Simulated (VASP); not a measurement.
# C: phonon dispersion from a supercell

C, P6_3/mmc (no. 194), 4 atoms in the cell. PBE with D3(BJ), phonon dispersion from a supercell; PAW potentials C (PBE set).

Geometry: relaxed with this functional; Supercell: 4 × 4 × 1.

## Input

INCAR.step1:
```
SYSTEM = C
ALGO = Normal
EDIFF = 1E-6
ENCUT = 400
GGA = PE
IBRION = 6
ISIF = 2
ISMEAR = 1
IVDW = 12
KPAR = 2
LASPH = .TRUE.
LCHARG = .FALSE.
LPHON_DISPERSION = .TRUE.
LREAL = .FALSE.
LWAVE = .FALSE.
NELM = 120
NFREE = 1
NSW = 1
PHON_NWRITE = -2
POTIM = 0.015
PREC = Accurate
SIGMA = 0.2
```

INCAR.step2, as INCAR.step1 but for:
```
+ CHECKPOINT_FD = CONTINUE
+ PHON_DOS = 2
```

KPOINTS:
```
Automatic mesh
0
Gamma
  5 5 6
  0 0 0
```

QPOINTS.step1:
```
path GMKGALHA,LM,KH
8
line-mode
reciprocal
 0.0000000000  0.0000000000  0.0000000000  G
 0.5000000000  0.0000000000  0.0000000000  M

 0.5000000000  0.0000000000  0.0000000000  M
 0.3333333333  0.3333333333  0.0000000000  K

 0.3333333333  0.3333333333  0.0000000000  K
 0.0000000000  0.0000000000  0.0000000000  G

 0.0000000000  0.0000000000  0.0000000000  G
 0.0000000000  0.0000000000  0.5000000000  A

 0.0000000000  0.0000000000  0.5000000000  A
 0.5000000000  0.0000000000  0.5000000000  L

 0.5000000000  0.0000000000  0.5000000000  L
 0.3333333333  0.3333333333  0.5000000000  H

 0.3333333333  0.3333333333  0.5000000000  H
 0.0000000000  0.0000000000  0.5000000000  A

 0.5000000000  0.0000000000  0.5000000000  L
 0.5000000000  0.0000000000  0.0000000000  M

 0.3333333333  0.3333333333  0.0000000000  K
 0.3333333333  0.3333333333  0.5000000000  H
```

QPOINTS.step2:
```
q mesh
0
Gamma
  17 17 6
  0 0 0
```

POSCAR:
```
C
 1.0000000000000000
     9.8592783685444605    0.0000000000000000    0.0000000000000000
    -4.9296391842722302    8.5383855300876288    0.0000000000000000
     0.0000000000000000    0.0000000000000000    6.6855180771438709
 C
  64
Direct
  0.0000000000000000  0.0000000000000000  0.2500000000000000
  0.0000000000000000  0.2500000000000000  0.2500000000000000
  0.0000000000000000  0.4999999999999999  0.2500000000000000
 -0.0000000000000001  0.7499999999999999  0.2500000000000000
  0.2500000000000000  0.0000000000000000  0.2500000000000000
  0.2500000000000000  0.2500000000000000  0.2500000000000000
  0.2500000000000000  0.4999999999999999  0.2500000000000000
  0.2499999999999999  0.7499999999999999  0.2500000000000000
  0.4999999999999999  0.0000000000000000  0.2500000000000000
  0.4999999999999999  0.2500000000000000  0.2500000000000000
  0.4999999999999999  0.4999999999999999  0.2500000000000000
  0.4999999999999998  0.7499999999999999  0.2500000000000000
  0.7500000000000000  0.0000000000000000  0.2500000000000000
  0.7500000000000000  0.2500000000000000  0.2500000000000000
  0.7500000000000000  0.4999999999999999  0.2500000000000000
  0.7499999999999999  0.7499999999999999  0.2500000000000000
  0.0000000000000000  0.0000000000000000  0.7500000000000000
  0.0000000000000000  0.2500000000000000  0.7500000000000000
  0.0000000000000000  0.4999999999999999  0.7500000000000000
 -0.0000000000000001  0.7499999999999999  0.7500000000000000
  0.2500000000000000  0.0000000000000000  0.7500000000000000
  0.2500000000000000  0.2500000000000000  0.7500000000000000
  0.2500000000000000  0.4999999999999999  0.7500000000000000
  0.2499999999999999  0.7499999999999999  0.7500000000000000
  0.4999999999999999  0.0000000000000000  0.7500000000000000
  0.4999999999999999  0.2500000000000000  0.7500000000000000
  0.4999999999999999  0.4999999999999999  0.7500000000000000
  0.4999999999999998  0.7499999999999999  0.7500000000000000
  0.7500000000000000  0.0000000000000000  0.7500000000000000
  0.7500000000000000  0.2500000000000000  0.7500000000000000
  0.7500000000000000  0.4999999999999999  0.7500000000000000
  0.7499999999999999  0.7499999999999999  0.7500000000000000
  0.0833333333249992  0.1666666666750007  0.2500000000000000
  0.0833333333249992  0.4166666666750007  0.2500000000000000
  0.0833333333249992  0.6666666666750007  0.2500000000000000
  0.0833333333249992  0.9166666666750006  0.2500000000000000
  0.3333333333249993  0.1666666666750007  0.2500000000000000
  0.3333333333249993  0.4166666666750007  0.2500000000000000
  0.3333333333249993  0.6666666666750007  0.2500000000000000
  0.3333333333249991  0.9166666666750006  0.2500000000000000
  0.5833333333249993  0.1666666666750007  0.2500000000000000
  0.5833333333249993  0.4166666666750007  0.2500000000000000
  0.5833333333249993  0.6666666666750007  0.2500000000000000
  0.5833333333249991  0.9166666666750006  0.2500000000000000
  0.8333333333249994  0.1666666666750007  0.2500000000000000
  0.8333333333249994  0.4166666666750007  0.2500000000000000
  0.8333333333249994  0.6666666666750007  0.2500000000000000
  0.8333333333249993  0.9166666666750006  0.2500000000000000
  0.1666666666750007  0.0833333333249992  0.7500000000000000
  0.1666666666750007  0.3333333333249992  0.7500000000000000
  0.1666666666750008  0.5833333333249993  0.7500000000000000
  0.1666666666750006  0.8333333333249991  0.7500000000000000
  0.4166666666750007  0.0833333333249992  0.7500000000000000
  0.4166666666750007  0.3333333333249992  0.7500000000000000
  0.4166666666750008  0.5833333333249993  0.7500000000000000
  0.4166666666750007  0.8333333333249991  0.7500000000000000
  0.6666666666750007  0.0833333333249992  0.7500000000000000
  0.6666666666750007  0.3333333333249992  0.7500000000000000
  0.6666666666750007  0.5833333333249993  0.7500000000000000
  0.6666666666750006  0.8333333333249991  0.7500000000000000
  0.9166666666750007  0.0833333333249992  0.7500000000000000
  0.9166666666750007  0.3333333333249992  0.7500000000000000
  0.9166666666750007  0.5833333333249993  0.7500000000000000
  0.9166666666750007  0.8333333333249991  0.7500000000000000
```

Commands (each step's output is kept before the next begins):
```
cat potpaw_PBE.64/C/POTCAR > POTCAR
cp INCAR.step1 INCAR
cp QPOINTS.step1 QPOINTS
mpirun -np 8 vasp_std > vasp.out
cp INCAR.step2 INCAR
cp QPOINTS.step2 QPOINTS
mpirun -np 8 vasp_std > vasp.out
```

## Result

- Vibrational free energy at 300 K (eV/atom): 0.1605
- Highest frequency (cm⁻¹): 1599
- Zero-point energy (eV/atom): 0.1696
- Vibrational entropy at 300 K (k_B/atom): 0.824

Frequencies at the special points (cm⁻¹):

| point | branches |
|---|---|
| M | 472, 482, 627, 628, 628, 630, 1339, 1340, 1354, 1357, 1399, 1400 |
| K | 534, 535, 535, 541, 995, 995, 1217, 1217, 1219, 1219, 1348, 1348 |
| A | 32, 32, 32, 32, 93, 93, 868, 868, 1572, 1572, 1572, 1572 |
| L | 477, 477, 628, 628, 628, 628, 1339, 1339, 1355, 1355, 1399, 1399 |
| H | 535, 535, 538, 538, 995, 995, 1217, 1217, 1219, 1219, 1348, 1348 |

Harmonic vibrations by temperature:

| K | free energy (meV/atom) | entropy (k_B/atom) | C_V (k_B/atom) |
|---|---|---|---|
| 0 | 169.6 | 0.000 | 0.000 |
| 50 | 169.5 | 0.072 | 0.103 |
| 100 | 168.9 | 0.188 | 0.256 |
| 200 | 166.1 | 0.481 | 0.649 |
| 300 | 160.5 | 0.824 | 1.067 |
| 400 | 151.9 | 1.184 | 1.442 |
| 600 | 125.3 | 1.883 | 1.999 |
| 800 | 87.4 | 2.508 | 2.334 |
| 1000 | 39.4 | 3.052 | 2.534 |

Limits: smearing widths are judged against 0.2 eV, not against zero width; the cell was relaxed beforehand at a higher cutoff and on a dense mesh; whether these settings would do for relaxing it wasn't tried; k meshes are divided by the supercell and rounded up, and q points that don't fit into a supercell are interpolated.

VASP 6.6.1 took 1386 s on 8 cores (AMD EPYC 7R13 (Zen 3)), a shared host.
